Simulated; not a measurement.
Fluorite HgF2, relaxed with r2SCAN, was run in a plane-wave code under altered settings. All numbers are computed, without spin polarisation but where a row says otherwise.

```xyz
3
Lattice="0.0000 2.7733 2.7733 2.7733 0.0000 2.7733 2.7733 2.7733 0.0000" Properties=species:S:1:pos:R:3 pbc="T T T"
Hg    0.0000    0.0000    0.0000
F     1.3867    1.3867    1.3867
F     4.1600    4.1600    4.1600
```

The base run's other keys:
```yaml
kpoints:
  mp_grid: { grid: [4, 4, 4] }
hamiltonian:
  xc: hse06
scf:
  occupations: { method: fixed }
  n_extra_bands: 4
```

It takes 13 iterations with 869 plane waves at 420 eV and 8 k points, and leaves a mean stress of +1.02 GPa. The gap over this mesh is 2.900 eV. It ran on 4 threads of Arm Neoverse N1, with other jobs on the host.

Outcomes, with energy and stress as changes against the base:
```csv
setting,outcome,ΔF (meV/atom),Δ mean stress (GPa),gap on the mesh (eV),iterations,wall time
"PBE hybrid, exx coeff 1.0, omega 0.1 1/Å",converged,–,-8.1,11.382,23,13 s
hamiltonian.xc: hf,converged,–,+2.6,12.766,20,11 s
"PBE hybrid, exx coeff 0.4, omega 0.1 1/Å",converged,–,-2.1,4.784,18,10 s
hamiltonian.xc: wpbeh,converged,–,-0.3,2.843,14,9.2 s
scf.occupations: methfessel_paxton 0.05,converged,0.0,0.0,2.900,13,9.1 s
```
A dash marks a value that wasn't obtained or can't be compared. Stress is positive in compression. The base took 8.8 s.

- PBE hybrid, exx coeff 1.0, omega 0.1 1/Å. That is 100 % exact exchange, screened with ω = 0.1 1/Å, against HSE06's 25 % screened at 0.208 1/Å. The mean stress moves by -8.1 GPa and the gap on the mesh by +8.482 eV (to 11.382). Totals of different functionals aren't comparable. The program warns that on this mesh the truncation of the exchange isn't bounded, so part of the change can be an error of the mesh.
- hamiltonian.xc: hf. The mean stress moves by +2.6 GPa and the gap on the mesh by +9.866 eV (to 12.766). It's another functional on the same cell, so totals aren't comparable.
- PBE hybrid, exx coeff 0.4, omega 0.1 1/Å. That is 40 % exact exchange, screened with ω = 0.1 1/Å, against HSE06's 25 % screened at 0.208 1/Å. The mean stress moves by -2.1 GPa and the gap on the mesh by +1.884 eV (to 4.784). Totals of different functionals aren't comparable. The program warns that on this mesh the truncation of the exchange isn't bounded, so part of the change can be an error of the mesh.
- hamiltonian.xc: wpbeh. The mean stress moves by -0.3 GPa and the gap on the mesh by -0.057 eV (to 2.843). It's another functional on the same cell, so totals aren't comparable.

Within 1 meV an atom, 0.1 GPa and 0.005 eV of the base stay: scf.occupations: methfessel_paxton 0.05.

Spin-orbit coupling is left out; in compounds of Pb, Bi, Tl or Hg it can lower a gap by up to about 1 eV, split its edges or invert the bands.

The stress of a hybrid is loosely converged in these runs.

The meshes of the hybrids are coarse, so their gaps aren't converged to the digits shown.
